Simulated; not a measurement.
input.yaml

```yaml
crystal:
  lattice:
    - [5.1296478031, 0.0, 0.0]
    - [-2.5648239015, 4.4424053099, 0.0]
    - [0.0, 0.0, 3.2219717977]
  atoms:
    - { symbol: Sc, position: [1.0, 1.0, 0.0] }
    - { symbol: Sc, position: [0.3333333333, 0.6666666667, 0.5] }
    - { symbol: Sc, position: [0.6666666667, 0.3333333333, 0.5] }
hamiltonian:
  xc: pbesol
  pseudopotentials:
    kind: paw
    paw:
      Sc: "pseudopotentials/Sc.paw"
basis:
  ecutwfc: 420
  fft_grid_basis: typed
kpoints:
  mp_grid: { grid: [8, 8, 11], shift: [0, 0, 0] }
magnetization:
  spin_polarized: false
scf:
  occupations: { method: fermi_dirac, width: 0.1 }
  lower_state_search: "off"
output:
  stress: true
  write_density: true
  write_potential: true
  elf: true
  volumetric_format: npy
```

Output

```
Warning: the record states the generating functional pbe (its physics header spells it `PBE`), which answers neither for hamiltonian.xc's functional nor for the pbesol family's — results may be inconsistent (PPs are generated against a specific XC)
Engine: dft, aarch64-unknown-linux-gnu
Pseudopotentials: kind: paw
Pseudopotential: Sc, paw, valence charge 11, recommended cutoff 420 eV (normal) 
Functional definition: PBEsol
  exchange = pbesol_x
  correlation = pbesol_c
Crystal: 3 atoms, lattice volume = 73.422 Å³
Basis set: ecut = 420 eV, 1433 PW (Γ)
Bands: 21, of which v1, the nominal top of the filled ones, is band 17 counted from 1 (16 counted from 0)
Symmetry: 24 space group operations
Space group: P6/mmm (ITA 191), of the structure as read, at distance tolerance 4.2e-5 Å
k-points: 60 of 704
Non-local potential: Sc, projectors of the file, l = 0: 3, l = 1: 2, l = 2: 3, l = 3: 1
PAW form: soft (Blöchl's): semilocal exchange-correlation on the pseudo side does not see the compensation charge
PAW frozen core: Sc, regenerated for the run's functional, and the local potential with it (the file was generated under x = pbe(κ = 0.804, μ = 0.2195149727645171), c = pbe(β = 0.06672455060314922))
PAW one-centre angular grid: Sc, 590 points (default); XC on 64 Gauss nodes
Initial density: superposition of atomic densities (neutral atoms: chi_scale 0, normalization atom), corrected by the library's trained network
Initial wavefunctions: pseudopotential atomic-orbital guess
Functional: x = pbesol(κ = 0.804, μ = 0.12345679012345678), c = pbesol(β = 0.046)
SCF iter   1: F=—  HF=-6334.015400 eV  |F-HF|=—  |Δ(HF+E_count)|=         —  Δρ=4.63e-3  dr2=1.67e-2  ethr=1.77e-3  ⟨swp⟩=3.9  Hψ=4611  notcnv=0
SCF iter   2: F=—  HF=-6334.011819 eV  |F-HF|=—  |Δ(HF+E_count)|=   3.58e-3  Δρ=2.37e-3  dr2=4.86e-3  ethr=5.05e-5  ⟨swp⟩=2.1  Hψ=2031  notcnv=0
SCF iter   3: F=—  HF=-6334.011026 eV  |F-HF|=—  |Δ(HF+E_count)|=   7.93e-4  Δρ=3.33e-4  dr2=1.85e-4  ethr=1.47e-5  ⟨swp⟩=2.5  Hψ=1982  notcnv=0
SCF iter   4: F=—  HF=-6334.011021 eV  |F-HF|=—  |Δ(HF+E_count)|=   5.46e-6  Δρ=1.81e-4  dr2=7.75e-5  ethr=5.61e-7  ⟨swp⟩=2.0  Hψ=1598  notcnv=0
SCF iter   5: F=—  HF=-6334.011012 eV  |F-HF|=—  |Δ(HF+E_count)|=   8.60e-6  Δρ=2.13e-5  dr2=4.84e-7  ethr=2.35e-7  ⟨swp⟩=2.0  Hψ=1460  notcnv=0
SCF iter   6: F=-6334.011012 eV  HF=-6334.011012 eV  |F-HF|=3.80e-9  |Δ(HF+E_count)|=   5.81e-8  Δρ=4.08e-6  dr2=1.47e-8  ethr=3.03e-10  ⟨swp⟩=8.0  Hψ=7221  notcnv=0
SCF 1 converged in 6 iterations: F = -6334.011012 eV  dr2 = 1.47e-8
SCF converged after 6 iterations
Free energy (F): -6334.011012 eV
Harris-Foulkes:  -6334.011012 eV  (|F-HF|=3.80e-9)
Internal energy: -6333.817569 eV  (E = F + TS)
E sigma→0 (E₀):  -6333.914291 eV
Entropy (-TS):   -0.193443 eV (-64.481 meV/atom)
Fermi energy:    9.184875 eV
--- Per-component energies (eV) ---
  E_band       = -504.149466
  E_kinetic    = 780.296761
  E_local      = -2530.693559  (includes V_loc(G=0)·N_el)
  E_nonlocal   = 253.403043
  E_hartree    = 862.380651
  E_xc         = -308.729540
  E_vxc        = -383.919718  (∫ρ·V_xc dr)
  E_paw        = -2796.225910  (= ΣΔE_a)
  E_vpaw       = -347.994505  (= ΣTr[D̂ρ^β])
  E_aug_tail   = 0.000028  (compensation charges beyond the density's cutoff)
  E_ewald      = -2594.636120
  E_core_change = 0.387075  (= ΣΔE_core)
  E_smearing   = -0.193443  (= −TS)
  E_closure    = 0.000000  (closes the sum)
  Σ components = -6334.011012   (vs F -6334.011012, Δ=0.00e0)
--- Stress (GPa, compression-positive) ---
       -2.044778      -0.000000      -0.000000
       -0.000000      -2.044778      -0.000000
       -0.000000      -0.000000      -2.093659
  P = ⅓ Tr σ = -2.0611 GPa (-20.611 kbar)
--- Band table (eV; the first three rows and the last of 60) ---
  k-point 0: bands = ["-39.9990", "-39.9407", "-39.8800", "-18.8425", "-18.8425", "-18.7387", "-18.7387", "-18.6006", "-18.4965", "-18.4874", "-18.4525", "-18.4525", "4.1031", "8.4103", "9.1472", "9.1472", "9.1594", "9.1594", "9.8609", "10.7768", "11.2303"]
  k-point 1: bands = ["-39.9959", "-39.9399", "-39.8782", "-18.8401", "-18.8401", "-18.7335", "-18.7335", "-18.6188", "-18.5144", "-18.5086", "-18.4540", "-18.4540", "4.2452", "8.5044", "9.0948", "9.0948", "9.1077", "9.1077", "10.0530", "10.8964", "11.1145"]
  k-point 2: bands = ["-39.9876", "-39.9382", "-39.8734", "-18.8335", "-18.8335", "-18.7192", "-18.7192", "-18.6670", "-18.5654", "-18.5623", "-18.4584", "-18.4584", "4.6588", "8.7178", "8.9191", "8.9191", "9.0027", "9.0027", "10.6107", "10.9863", "10.9863"]
  k-point 59: bands = ["-39.9415", "-39.9113", "-39.8984", "-18.9160", "-18.8202", "-18.7898", "-18.7099", "-18.6574", "-18.6312", "-18.6279", "-18.6072", "-18.4368", "7.6720", "8.1863", "8.5358", "8.8787", "8.8824", "8.9653", "10.1726", "10.5937", "10.8119"]
```

Cost: the PBEsol equation of state behind this (3 atoms in its input) needed 2.9 s of wall time on 2 threads (processor not recorded). The program was a development build.
